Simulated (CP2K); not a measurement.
The system is TiP.

```
Ti P
1.0
     3.92487    0.00000    0.00000
     1.96243    3.39903    0.00000
     1.96243    1.13301    3.20464
Ti P
1 1
Direct
  0.50000 0.50000 0.50000
  0.25000 0.25000 0.25000
```

The cell was built by a generator and needn't be a form met in nature.

Base run:

* Program: CP2K 2026.2
* Functional: PBEsol
* Potentials or basis: POTENTIAL_UZH Ti GTH-PBE-q12, P GTH-PBE-q5; TZVP-MOLOPT-PBE-GTH basis
* Density cutoff: 9184 eV
* k mesh: 8 × 8 × 8
* Occupations: fermi-dirac, width 0.05 eV
* Spin: no spin polarisation

Its results: band gap on the k mesh none (metal or under the smearing width); pressure -2.1 GPa.

Problem. The run is repeated on the same cell with these changes: functional from PBEsol to SCAN. What comes out?

Solution. Band gap on the k mesh none (metal or under the smearing width); pressure -0.9 GPa.

Caveats: the potentials were made for another functional, which shifts forces and pressure; the basis of atomic orbitals isn't converged, which shifts pressures, moduli and gaps.

Wall-clock times with 2 atoms in the input: PBEsol band structure, 35 s; SCAN band structure, 1.7 min. They ran on one thread of AMD EPYC 9R45 (Zen 5). Launch command: `OMP_NUM_THREADS=1 cp2k.psmp -i tip_bands.inp -o tip_bands.out`. This isn't a like-for-like benchmark. The hosts were shared with other jobs, which can slow a run.
